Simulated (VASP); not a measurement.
Crystal: CoTe2.

```xyz
3
Lattice="3.8491 0.0000 0.0000 -1.9245 3.3334 0.0000 0.0000 0.0000 6.2093" Properties=species:S:1:pos:R:3 pbc="T T T"
Co    0.0000    0.0000    0.0000
Te    0.0000    2.2223    1.5648
Te    1.9245    1.1111    4.6446
```

Measurements of this composition are mostly on another form, of space group No. 58.

Base run:

| Quantity | Value |
| --- | --- |
| Program | VASP 6.6.1 |
| Functional | PBEsol |
| Potentials or basis | VASP PAW PBE potentials, release 64 (Co, Te) |
| Cutoff | 520 eV |
| k mesh | 6 × 6 × 3 |
| Occupations | gaussian, width 0.05 eV |
| Spin | collinear spin, ferromagnetic start |
| Starting moments | [2.0, 0.0, 0.0] μB |
| Hubbard terms | Co d U = 3 eV |

Its results: pressure -11.6 GPa; site moments Co +0.69; Te -0.17 μB; largest force 1.544 eV/Å.

Q: The run is repeated on the same cell with these changes: further incar settings from ALGO = Normal; EDIFF = 1e-06; NBANDS = 22 to ALGO = Fast; EDIFF = 1e-07; NBANDS = 22; fixed moment from none to 3 μB. What comes out?

A: Pressure -6.3 GPa; site moments Co +2.25; Te +0.21 μB; largest force 0.390 eV/Å.

Caveats: the PAW data sets were made with another functional, which shifts forces and pressure a little; this functional lacks dispersion, which binds the layers, so the pressure and a relaxed spacing across them are unreliable; the U is typed as a test and isn't derived for this compound; the total moment is fixed, so each spin has its own Fermi level (some runs); a cell with one magnetic atom can't hold antiferromagnetic order, which such compounds often take (some runs).

Timing: of two timed runs behind this (PBEsol+U single point; inputs of 3 atoms), the shorter took 5.7 min of wall time and the longer 7.3 min, on one MPI rank of Intel Xeon Platinum 8488C (Sapphire Rapids). Launch command: `mpirun -np 1 vasp_std > vasp.out`. The hosts were shared, so the times are rough.
